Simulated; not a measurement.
**Two states of CoO**

```
Co O
1.0
     0.00000    2.26172    2.26172
     2.26172    0.00000    2.26172
     2.26172    2.26172    0.00000
Co O
1 1
Direct
  0.00000 0.00000 0.00000
  0.25000 0.25000 0.25000
```

Single point with PBE. Cutoff 420 eV, PAW datasets, 9×9×9 Γ-centred k mesh, fermi-dirac filling (width 0.1 eV).

State A: no moments (no spin polarisation). State B: Co1 up, O2 up (collinear spin).

Q: Compare the two self-consistent states.

A: State B is lower by 207.7 meV an atom at zero smearing; in free energy at this smearing B lies -196.7 meV an atom from A.

```tsv
state	free energy (meV/atom)	largest moment in a small sphere (μB)	net moment (μB/cell)	gap on mesh (eV)	pressure (GPa)	largest force (eV/Å)
A	196.7	0.00	0.00	metal	-15.5	0.00
B	0.0	2.25	2.79	metal	-2.1	0.00
```

Origin: a known structure type with other elements, at an estimated volume, so it need not be a known compound. Caveats: semilocal functionals often miss the gap of such magnets; odd electron count without spin polarisation, so a magnetic state may lie lower.

Of two timed runs behind this (inputs of 2 atoms), the shorter needed 13 s of wall time and the longer 16 s, on one thread (processor not recorded). The program was a development build.
